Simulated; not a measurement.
The cell is SiGe as one 4-atom ordering (R-3m) on the diamond lattice; cell and atoms were relaxed with r2SCAN. Space group R-3m (No. 166), trigonal; a = 3.924 Å, c = 19.201 Å in the conventional setting, 21.34 Å³ an atom. Si is surrounded by 1 Si at 2.35 Å and 3 Ge at 2.40 Å; Ge is surrounded by 3 Si at 2.40 Å and 1 Ge at 2.46 Å.

```xyz
4
Lattice="1.9620 1.1328 6.4003 -1.9620 1.1328 6.4003 0.0000 -2.2655 6.4003" Properties=species:S:1:pos:R:3 pbc="T T T"
Si    0.0000    0.0000    8.4260
Ge    0.0000    0.0000   17.9716
Ge    0.0000    0.0000    1.2294
Si    0.0000    0.0000   10.7750
```

The questions ask for values computed with a plane-wave code on this geometry. The cell comes from a prototype generator: it can be a known phase or a hypothetical one. No magnetic order is allowed.

Problem. Is there a gap with PBE, and of what kind?

Solution. PBE gives an indirect gap of 0.41 eV, from Γ to F; the least direct gap is 0.92 eV at Γ.

Problem. How does the gap change from PBE to r2SCAN (8×8×8)?

Solution. r2SCAN gives an indirect gap of 0.64 eV, from Γ to F; the least direct gap is 1.24 eV at Γ. The gap differs by +0.23 eV from PBE's.

Problem. How does the gap change from PBE to HSE06 (6×6×6)?

Solution. HSE06 gives an indirect gap of 1.00 eV, from Γ to F; the least direct gap is 1.58 eV at Γ. The gap differs by +0.59 eV from PBE's.

Problem. Roughly how does the cost of the PBE+SOC run (8×8×8) compare with r2SCAN's (8×8×8)?

Solution. About 3 times as much (80 core-seconds against 24 core-seconds, on 2 threads of Arm Neoverse V1 (shared host)).

Only the levels marked +SOC include spin-orbit coupling.
